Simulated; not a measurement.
## NbSnRh: relaxation

Launch command:

```bash
dft run input.yaml --threads 2 --pin off --max-ram 4096MiB --backend cpu --events-out ev --progress --plain --runs-dir out
```

The input file (plane waves):

```yaml
crystal:
  lattice:
    - [4.39533, 0.0, 0.0]
    - [-2.158321, 3.772462, 0.0]
    - [0.0, 0.0, 14.434333]
  atoms:
    - { symbol: Sn, position: [0.36971, 0.452172, 0.207216], spin: 0.0 }
    - { symbol: Nb, position: [0.752544, 0.168869, 0.148464], spin: 1.0 }
    - { symbol: Rh, position: [0.455535, 0.512735, 0.017642], spin: -1.0 }
kpoints:
  mp_grid: { grid: [5, 5, 1], shift: [0.0, 0.0, 0.0] }
magnetization:
  spin_polarized: true
scf:
  occupations: { method: fermi_dirac }
  lower_state_search: "off"
hamiltonian:
  pseudopotentials: { kind: paw }
  xc: r2scan
basis:
  ecutwfc: 500
  fft_grid_basis: typed
relax:
  max_steps: 40
  f_tol: 0.03
output:
  forces: true
  stress: true
  eigenvalues: true
  bader: true
  populations: true
  elf: true
  write_potential: true
  volumetric_format: npy
  dos:
    e_range: [-12, 8]
    de: 0.05
    projected: { site_lists: { Nb: [Nb], Rh: [Rh], Sn: [Sn] } }
    method: { smearing: { sigma: 0.1, scheme: gaussian } }
checkpoint:
  read: saved_state
```

Origin of the cell: a slab in vacuum, so it need not be a known compound.

The smearing width isn't typed, so it takes its default of 0.1 eV.

The saved state is a converged single point of the same cell.

Steps:

| step | ΔF (meV/atom) | max force component (eV/Å) | SCF iterations | step was |
| --- | --- | --- | --- | --- |
| 1 | 0.0 | 4.045 | 42 | accepted |
| 2 | -429.4 | 3.091 | 14 | accepted |
| 3 | -670.4 | 1.530 | 11 | accepted |
| 4 | -751.0 | 0.246 | 14 | accepted |
| 5 | -753.1 | 0.026 | 13 | accepted |
| 6 | -753.1 | 0.026 | 10 | accepted |

Before:

Space group P1 (No. 1); the run's cell has a = 4.395 Å, b = 4.346 Å, c = 14.434 Å, α = 90.00°, β = 90.00°, γ = 119.77°. Shortest distances: Nb–Sn 2.51 Å, Rh–Sn 2.76 Å, Nb–Rh 3.07 Å.

After:

Space group P1 (No. 1); the run's cell has a = 4.395 Å, b = 4.346 Å, c = 14.434 Å, α = 90.00°, β = 90.00°, γ = 119.77°. Shortest distances: Nb–Rh 2.57 Å, Rh–Sn 2.58 Å, Nb–Sn 2.94 Å.

```xyz
3
Lattice="4.3953 0.0000 0.0000 -2.1583 3.7725 0.0000 0.0000 0.0000 14.4343" Properties=species:S:1:pos:R:3 pbc="T T T"
Sn    0.6676    1.7584    3.1951
Nb    2.9249    0.5689    1.5620
Rh    0.8954    1.9498    0.6315
```

| Property | Result |
| --- | --- |
| Free energy lowered by | 753.1 meV/atom |
| Final pressure | -3.34 GPa |
| Relaxation steps listed | 6 |

Caveats: a starting moment was lost; no dipole correction across the slab; no moments, though an odd count or open d shells may carry them; stress and pressure are means over slab and vacuum; the SCF threshold is looser than advised for a stress; the exchange-correlation potential is rough where the density is thin; the k mesh is coarse if the cell is a metal; the program can leave such a cell on a higher state.

Time: 19 min on 2 threads of Arm Neoverse N1, on a shared host, peak memory 1.1 GiB, from a saved density.
